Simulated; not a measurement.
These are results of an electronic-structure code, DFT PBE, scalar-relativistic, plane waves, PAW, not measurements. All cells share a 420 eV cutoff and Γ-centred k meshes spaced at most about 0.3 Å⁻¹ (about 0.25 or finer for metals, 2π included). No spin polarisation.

All energies are static (0 K, no zero-point motion).

Compare these two cells of Cs3In, each relaxed at this level.

A.

```xyz
8
Lattice="7.1306 0.0000 0.0000 -3.5653 6.1753 0.0000 0.0000 0.0000 12.8171" Properties=species:S:1:pos:R:3 pbc="T T T"
Cs    0.0000    4.1169   11.8623
Cs    3.5653    2.0584    5.4538
Cs    0.0000    0.0000    3.2043
Cs    3.5653    2.0584    0.9547
Cs    0.0000    0.0000    9.6128
Cs    0.0000    4.1169    7.3633
In    3.5653    2.0584    9.6128
In    0.0000    4.1169    3.2043
```

B.

```xyz
4
Lattice="0.0000 5.0454 5.0454 5.0454 0.0000 5.0454 5.0454 5.0454 0.0000" Properties=species:S:1:pos:R:3 pbc="T T T"
Cs    0.0000    0.0000    0.0000
Cs    2.5227    2.5227    2.5227
Cs    7.5681    7.5681    7.5681
In    5.0454    5.0454    5.0454
```

Question: Which form is favoured at zero pressure, and by what margin per atom?

Answer: A is lower, by 50 meV/atom. A has the Na3As type, space group P6_3/mmc (No. 194), 70.5 Å³/atom and no gap on its mesh; B has the BiF3 (D0_3) type, space group Fm-3m (No. 225), 64.2 Å³/atom and no gap. Counting all near atoms (those within 1.25 times the shortest distance at each site; a plus sign parts nearer from farther groups; a slash parts the counts of unlike sites), A has Cs 3+6/11, In 5+6 and B has Cs 8+6, In 8+6. The lower one is the more open, so pressure narrows the difference. Even the lower one lies +0.06 eV/atom against the reference forms of the elements (uncorrected), so neither is stable at this level. In A, Cs on a site of symmetry 3m has 1 In at 4.16 Å, 7 Cs at 4.50–4.69 Å and 3 In at 4.69 Å; around Cs on a site of symmetry -6m2 lie 3 In at 4.12 Å and 6 Cs at 4.69 Å; around In lie 5 Cs at 4.12–4.16 Å and 6 Cs at 4.69 Å. In B, around Cs on a site of symmetry m-3m lie 8 Cs at 4.37 Å and 6 In at 5.05 Å; Cs on a site of symmetry -43m is surrounded by 4 Cs at 4.37 Å, 4 In at 4.37 Å and 6 Cs at 5.05 Å; In is surrounded by 8 Cs at 4.37 Å and 6 Cs at 5.05 Å. Both come from invented guesses.

Cells relaxed within their symmetry can be saddle points.
